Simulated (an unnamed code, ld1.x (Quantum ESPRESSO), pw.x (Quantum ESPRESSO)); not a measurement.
# What a changed setting does to a pw.x run (bcc Sb)

Potential: norm-conserving Troullier–Martins (Kleinman–Bylander form), ld1.x (Quantum ESPRESSO) 7.5, PBE; core [Kr] 4d10, reference 5s1.5 5p3.5; waves: 5s (bound): rc 1.60 bohr; 5p (bound): rc 2.30 bohr; 5d channel at 0.2 Ry: rc 2.20 bohr; local part: all-electron potential smoothed inside 2.20 bohr (lloc = -1); core correction: none.

The reference run (k-mesh 12³, cutoffs 85/340 Ry, Fermi–Dirac 0.01 Ry, mixing_beta 0.4, conv_thr 1e-9, no spin) gives -0.82 GPa at 27.282 Å³/atom, where all-electron LAPW gives -0.06 GPa. This run, with its own iteration cap, changes occupations to fixed, a wrong or extreme entry chosen on purpose.

```
&control
  calculation='scf', prefix='x', pseudo_dir='./', outdir='./tmp', tstress=.true., disk_io='none'
/
&system
  ibrav=0, nat=1, ntyp=1, ecutwfc=85, ecutrho=340, nbnd=9,
  occupations='fixed'
/
&electrons
  conv_thr=1e-09, mixing_beta=0.4, electron_maxstep=70
/
ATOMIC_SPECIES
Sb 1.0 Sb.UPF
CELL_PARAMETERS angstrom
  -1.89643839 1.89643839 1.89643839
  1.89643839 -1.89643839 1.89643839
  1.89643839 1.89643839 -1.89643839
ATOMIC_POSITIONS crystal
Sb 0.0000 0.0000 0.0000
K_POINTS automatic
12 12 12 0 0 0
```

```bash
pw.x < Sb.scf.in > Sb.scf.out
```

Problem. How does the run end?

Solution. It stops with "electrons: charge is wrong: smearing is needed".

```
Message from routine setup:
     the system is metallic, specify occupations
     Message from routine setup:
     using ibrav=0 with symmetry is DISCOURAGED, use correct ibrav instead
     lattice parameter (alat)  =       6.2072  a.u.
     unit-cell volume          =     184.1081 (a.u.)^3
     number of electrons       =         5.00
     number of Kohn-Sham states=            9
     kinetic-energy cutoff     =      85.0000  Ry
     charge density cutoff     =     340.0000  Ry
     scf convergence threshold =      1.0E-09
     Exchange-correlation= PBE
     number of k points=    72
     iteration #  1     ecut=    85.00 Ry     beta= 0.40
     c_bands:  2 eigenvalues not converged
     Error in routine electrons (1):
     charge is wrong: smearing is needed
```

The run took about 8.1 s on one core of a shared host (Neoverse-V2, 96 threads, 742 GiB, load 28).
